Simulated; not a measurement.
# Relaxing manganese (hcp)

These are results of an electronic-structure code, DFT, RPBE, plane waves (420 eV) with PAW, scalar-relativistic, not measurements. (PAW data from PBE, frozen cores regenerated.)

k-point mesh 14×14×8, Fermi-Dirac smearing 0.05 eV, starting moments 3.00, -3.00 μB. Cell and atoms relax.

Starting structure:

```
Mn
1.0
     2.55179    0.00000    0.00000
    -1.27589    2.20991    0.00000
     0.00000    0.00000    4.16707
Mn
2
Direct
  0.33333 0.66667 0.25000
  0.66667 0.33333 0.75000
```

Task: What cell does the relaxation end in?

Result: P6_3/mmc (spin ignored) with a = 2.505 Å, c = 4.073 Å (c/a = 1.626); 11.07 Å³ per atom against 11.75 at the start (-5.8 %).

Task: How much energy does the relaxation gain?

Result: 21.3 meV per atom.

Path of the relaxation (the plane waves are chosen anew near the end, which can shift the energy a little):

| step | E − E(final) (meV/atom) | V (Å³/atom) | P (GPa) | max force (eV/Å) |
| --- | --- | --- | --- | --- |
| 0 | 21.29 | 11.750 | -8.94 | 0.000 |
| 1 | 5.22 | 11.394 | -5.06 | 0.000 |
| 2 | 0.36 | 10.954 | 2.16 | 0.000 |
| 3 | -0.35 | 11.081 | -0.20 | 0.000 |
| 4 | -0.36 | 11.070 | 0.01 | 0.000 |
| 5 | 0.00 | 11.070 | 0.03 | 0.000 |

Task: Which magnetic state does it end in?

Result: antiferromagnetic, largest moment 0.80 μB in the atomic sphere; moments 0.80, -0.80 μB.

Timing: the RPBE relaxation behind this (2 atoms in its input) needed 68 s of wall time on 2 threads (processor not recorded). The program was a development build.
